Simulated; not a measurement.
A relaxed cell of PtICl is given with its symmetry left out. The cell was found from a structure generator's guess, not taken from experiment.

Computed with an electronic-structure code, DFT PBE, scalar-relativistic, plane waves, PAW. Cutoff 420 eV, Γ-centred mesh, Gaussian smearing, no spin polarisation.

```
Pt I Cl
1.0
     3.67504    0.00000    0.00000
     0.00000    9.27639    0.00000
     0.00000    0.00000    7.59881
Pt I Cl
2 2 2
Cartesian
  0.0000 0.0000 2.8887
  1.8375 4.6382 4.7101
  1.8375 0.0000 4.6692
  0.0000 4.6382 2.9296
  1.8375 0.0000 1.3462
  0.0000 4.6382 6.2526
```

The zero of energy is the elements' standard structures at the same level (Cl₂ as a molecule); no fitted shifts are applied.

Question: Find its symmetry and describe it.

Answer: Pmmn (No. 59). Conventional cell: a = 3.675 Å, b = 9.276 Å, c = 7.599 Å. Pt is surrounded by 2 Cl at 2.40 Å and 2 I at 2.56 Å; I has 2 Pt at 2.56 Å; around Cl lie 2 Pt at 2.40 Å.

Question: How far does it lie from the elements in energy?

Answer: −0.230 eV/atom. It lies below the elements, which doesn't yet make it stable against other compounds or structures.

Question: Is it a metal?

Answer: No, the gap on the 8×4×4 mesh is 0.83 eV.

The last run used an 8×4×4 mesh (in the run's order of axes) for its 6-atom cell and Gaussian smearing of 0.02 eV. Weakly bound directions are ill-defined at this level, which has no dispersion term. Spin–orbit coupling, which can matter for I and Pt, is left out. Kohn–Sham gaps at this level usually fall short of measured ones. The missing spin–orbit coupling can work the other way here. The reference form of I is held partly by dispersion forces, which this level lacks. A later test with randomly moved atoms came back to the same energy, though modes that don't fit the test's cell weren't probed.

Wall-clock times with 6 atoms in the input, where recorded: PBE cell relaxation (5 runs), 35 s to 11 min each; PBE single point, 68 s. They ran on one thread of Intel Xeon at 2.7 GHz. Launch command: `dft run input.yaml --threads 1 --pin off --max-ram 2560MiB --backend cpu --events-out ev --progress --plain --runs-dir out`. This isn't a like-for-like benchmark. The hosts were shared, and the program was a development build.
